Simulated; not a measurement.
All numbers below come from DFT PBE, scalar-relativistic, plane waves, PAW. All cells share a 420 eV cutoff and Γ-centred k meshes spaced at most about 0.3 Å⁻¹ (about 0.25 or finer for metals, 2π included). No spin polarisation.

All energies are static (0 K, no zero-point motion).

Task: Order these relaxed structures of LaTe₄ by energy, lowest first, with the energy over the lowest of them.
A.

```cif
data_structure
_symmetry_space_group_name_H-M 'P4mm'
_symmetry_Int_Tables_number 99
_cell_length_a 4.5059
_cell_length_b 4.5059
_cell_length_c 9.2267
_cell_angle_alpha 90.000
_cell_angle_beta 90.000
_cell_angle_gamma 90.000
_cell_volume 187.33
loop_
_atom_site_label
_atom_site_type_symbol
_atom_site_symmetry_multiplicity
_atom_site_Wyckoff_symbol
_atom_site_fract_x
_atom_site_fract_y
_atom_site_fract_z
_atom_site_occupancy
La1 La 1 a 0.00000 0.00000 0.43082 1
Te1 Te 2 c 0.50000 0.00000 0.17793 1
Te2 Te 1 b 0.50000 0.50000 0.67565 1
Te3 Te 1 a 0.00000 0.00000 0.75834 1
```

B.

```cif
data_structure
_symmetry_space_group_name_H-M 'P-43m'
_symmetry_Int_Tables_number 215
_cell_length_a 5.8025
_cell_length_b 5.8025
_cell_length_c 5.8025
_cell_angle_alpha 90.000
_cell_angle_beta 90.000
_cell_angle_gamma 90.000
_cell_volume 195.36
loop_
_atom_site_label
_atom_site_type_symbol
_atom_site_symmetry_multiplicity
_atom_site_Wyckoff_symbol
_atom_site_fract_x
_atom_site_fract_y
_atom_site_fract_z
_atom_site_occupancy
La1 La 1 a 0.00000 0.00000 0.00000 1
Te1 Te 4 e 0.30515 0.30515 0.30515 1
```

C.

```cif
data_structure
_symmetry_space_group_name_H-M 'R3m:H'
_symmetry_Int_Tables_number 160
_cell_length_a 8.2538
_cell_length_b 8.2538
_cell_length_c 13.0366
_cell_angle_alpha 90.000
_cell_angle_beta 90.000
_cell_angle_gamma 120.000
_cell_volume 769.13
loop_
_atom_site_label
_atom_site_type_symbol
_atom_site_symmetry_multiplicity
_atom_site_Wyckoff_symbol
_atom_site_fract_x
_atom_site_fract_y
_atom_site_fract_z
_atom_site_occupancy
La1 La 3 a 0.33333 0.66667 0.74075 1
Te1 Te 9 b 0.14965 0.85035 0.89226 1
Te2 Te 3 a 0.33333 0.66667 0.98645 1
```

D.

```cif
data_structure
_symmetry_space_group_name_H-M 'F-43m'
_symmetry_Int_Tables_number 216
_cell_length_a 9.1155
_cell_length_b 9.1155
_cell_length_c 9.1155
_cell_angle_alpha 90.000
_cell_angle_beta 90.000
_cell_angle_gamma 90.000
_cell_volume 757.42
loop_
_atom_site_label
_atom_site_type_symbol
_atom_site_symmetry_multiplicity
_atom_site_Wyckoff_symbol
_atom_site_fract_x
_atom_site_fract_y
_atom_site_fract_z
_atom_site_occupancy
La1 La 4 b 0.50000 0.00000 0.00000 1
Te1 Te 16 e 0.12509 0.12509 0.87491 1
```

Result: A (0 meV/atom), C (29 meV/atom), D (317 meV/atom), B (576 meV/atom). Forms: A P4mm; C R3m; D F-43m; B P-43m. Counting Te atoms around La (those within 1.25 times the shortest such distance or 1.15 times the sum of covalent radii; a plus sign parts nearer from farther groups): A has La 5+4; C has La 7; D has La 12; B has La 4. C holds Te–Te units of three or more atoms (shortest 2.90 Å) (bonds between like non-metal atoms; other contacts aren't counted). All come from invented guesses.

For metals, differences of a few meV/atom aren't resolved. Weakly bound directions are ill-defined at this level, which has no dispersion term (P4mm), and this can change margins and order among such cells. Spin–orbit coupling, which can matter for Te, is left out. In P4mm, R3m, F-43m, P-43m an odd number of electrons in the primitive cell allows no gap without spin; a larger cell or a magnetic state could open one. Cells relaxed within their symmetry can be saddle points. Some structure types and database cells were kept out of the candidates from the start, so a known form may be missing.
